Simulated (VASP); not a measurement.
**Si3Se: relaxation of cell and atoms with LDA**

Si3Se:

```
Si Se
1.0
     0.00000    3.35045    3.35045
     3.35045    0.00000    3.35045
     3.35045    3.35045    0.00000
Si Se
3 1
Direct
  0.25000 0.25000 0.25000
  0.75000 0.75000 0.75000
  0.50000 0.50000 0.50000
  0.00000 0.00000 0.00000
```

The cell was built by a generator and needn't be a form met in nature.

| Item | Value |
| --- | --- |
| Program | VASP 6.6.1 |
| Task | relaxation of cell and atoms |
| Functional | LDA |
| Potentials or basis | VASP PAW LDA potentials, release 64 (Si, Se) |
| Cutoff | 600 eV |
| k mesh | 7 × 7 × 7 |
| Occupations | gaussian, width 0.05 eV |
| Spin | no spin polarisation |
| Further INCAR settings | ALGO = Fast; EDIFF = 1e-06; IBRION = 2; EDIFFG = -0.02; NSW = 40; ISIF = 3 |

```yaml
Relaxed_volume: 15.70 Å³/atom
Relaxed_cell: a = 4.461 Å, b = 4.461 Å, c = 4.461 Å, α = 60.00°, β = 60.00°, γ = 60.00°
Space_group_after_relaxing_to_0.05_Å: Fm-3m (No. 225)
Energy_gained_by_relaxing: 119.6 meV/atom
Ionic_steps: 3
Pressure_after_relaxing: 0.0 GPa
```

The path:
```csv
step,energy change (eV),largest force (eV/Å),pressure (GPa),volume (Å³)
1,0.0000,0.0000,-10.17,75.22
2,-0.4784,0.0000,-0.24,62.96
3,-0.4785,0.0000,-0.01,62.79
```

Final structure:
```cif
data_structure
_symmetry_space_group_name_H-M 'P 1'
_symmetry_Int_Tables_number 1
_cell_length_a 4.4614
_cell_length_b 4.4614
_cell_length_c 4.4614
_cell_angle_alpha 60.000
_cell_angle_beta 60.000
_cell_angle_gamma 60.000
_cell_volume 62.79
loop_
_atom_site_label
_atom_site_type_symbol
_atom_site_fract_x
_atom_site_fract_y
_atom_site_fract_z
_atom_site_occupancy
Si1 Si 0.25000 0.25000 0.25000 1
Si2 Si 0.75000 0.75000 0.75000 1
Si3 Si 0.50000 0.50000 0.50000 1
Se1 Se 0.00000 0.00000 0.00000 1
```

Levels at points of the mesh, in eV from the Fermi level:
| k point | band 7 | band 8 | band 9 | band 10 | band 11 | band 12 |
| --- | --- | --- | --- | --- | --- | --- |
| (0.00, 0.00, 0.00) | -2.57 | -2.57 | -2.57 | -1.03 | -1.03 | -1.03 |

It took 28 s on 1 thread of Intel(R) Xeon(R) 6975P-C (Granite Rapids), with other jobs on the host, peak memory 0.2 GiB.

Caveat: the volume moved by over 15 % at a fixed basis, so the end points are rough; the bands computed are all filled at some k points, so no gap is given.
